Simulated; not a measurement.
CuScO2, ordered on the rocksalt lattice (R-3m) with 4 atoms a cell, relaxed with r2SCAN, was run under altered settings. All numbers are computed, without spin polarisation but where a row says otherwise.

```
Cu Sc O
1.0
     1.58846    0.91710    4.92488
    -1.58846    0.91710    4.92488
     0.00000   -1.83420    4.92488
Cu Sc O
1 1 2
Direct
  0.00000 0.00000 0.00000
  0.50000 0.50000 0.50000
  0.23939 0.23939 0.23939
  0.76061 0.76061 0.76061
```

The base run's other keys:
```yaml
kpoints:
  mp_grid: { grid: [4, 4, 4] }
hamiltonian:
  xc: hse06
scf:
  occupations: { method: fixed }
  n_extra_bands: 5
```

It takes 20 iterations with 845 plane waves at 420 eV and 13 k points, and leaves a mean stress of +0.49 GPa. The gap over this mesh is 2.967 eV. It ran on 4 threads of Arm Neoverse N1 (shared host).

Outcomes, with energy and stress as changes against the base:
```
                                  setting    outcome  ΔF (meV/atom)  Δ mean stress (GPa)  gap on the mesh (eV)  iterations  wall time
PBE hybrid, exx coeff 0.35, omega 0.5 1/Å  converged              –                 -0.4                 2.831          24       23 s
         scf.exx.singularity: regularized  converged           -0.2                  0.0                 2.968          20       20 s
 PBE hybrid, exx coeff 1.5, omega 0.3 1/Å    refused              –                    –                     –           –     0.04 s
                         basis.xc_grid: 1  converged            0.0                  0.0                 2.967          20       21 s
```
A dash marks a value that wasn't obtained or can't be compared. Stress is positive in compression. The base took 20 s.

- PBE hybrid, exx coeff 0.35, omega 0.5 1/Å. That is 35 % exact exchange, screened with ω = 0.5 1/Å, against HSE06's 25 % screened at 0.208 1/Å. The mean stress moves by -0.4 GPa and the gap on the mesh by -0.135 eV (to 2.831). Totals of different functionals aren't comparable.
- PBE hybrid, exx coeff 1.5, omega 0.3 1/Å. It is rejected at once. Error: invalid value for `hamiltonian.xc.exx.coeff`: must be finite and in (0, 1]; got 1.5

Within 1 meV an atom, 0.1 GPa and 0.005 eV of the base stay: scf.exx.singularity: regularized; basis.xc_grid: 1.

The program warns that its thresholds are loose for a hybrid's stress.

The meshes of the hybrids are coarse, so their gaps aren't converged to the digits shown.
